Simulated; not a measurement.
# Relaxing tin (dhcp)

Level of theory: DFT, PBE, plane waves (420 eV) with PAW, scalar-relativistic.

k-point mesh 11×11×3, Fermi-Dirac smearing 0.1 eV, no spin polarisation. Cell and atoms relax.

Starting structure:

```yaml
crystal:
  lattice:
    - [3.4098662044, 0.0, 0.0]
    - [-1.7049331022, 2.9530307565, 0.0]
    - [0.0, 0.0, 11.1366230234]
  atoms:
    - { symbol: Sn, position: [0.0, 0.0, 0.0] }
    - { symbol: Sn, position: [0.0, 0.0, 0.5] }
    - { symbol: Sn, position: [0.3333333333, 0.6666666667, 0.25] }
    - { symbol: Sn, position: [0.6666666667, 0.3333333333, 0.75] }
hamiltonian:
  xc: pbe
  pseudopotentials:
    kind: paw
    paw:
      Sn: "pseudopotentials/Sn.paw"
basis:
  ecutwfc: 420
  fft_grid_basis: typed
kpoints:
  mp_grid: { grid: [11, 11, 3], shift: [0, 0, 0] }
magnetization:
  spin_polarized: false
scf:
  occupations: { method: fermi_dirac, width: 0.1 }
relax:
  max_steps: 60
  f_tol: 0.01
  cell: {}
```

Problem. What cell does the relaxation end in?

Solution. P6_3/mmc with a = 3.389 Å, c = 11.198 Å (c/a = 3.304); 27.85 Å³ per atom against 28.03 at the start (-0.6 %).

Problem. How much energy does the relaxation gain?

Solution. 0.7 meV per atom.

Cost: the PBE relaxation behind this (4 atoms in its input) took 30 s (wall time) on one thread of Intel Xeon Platinum 8259CL (Skylake/Cascade Lake). The command was `dft run input.yaml --threads 1 --pin off --max-ram 3584MiB --backend cpu --events-out ev --progress --plain --runs-dir out`. The host was shared with other jobs. The program was a development build.
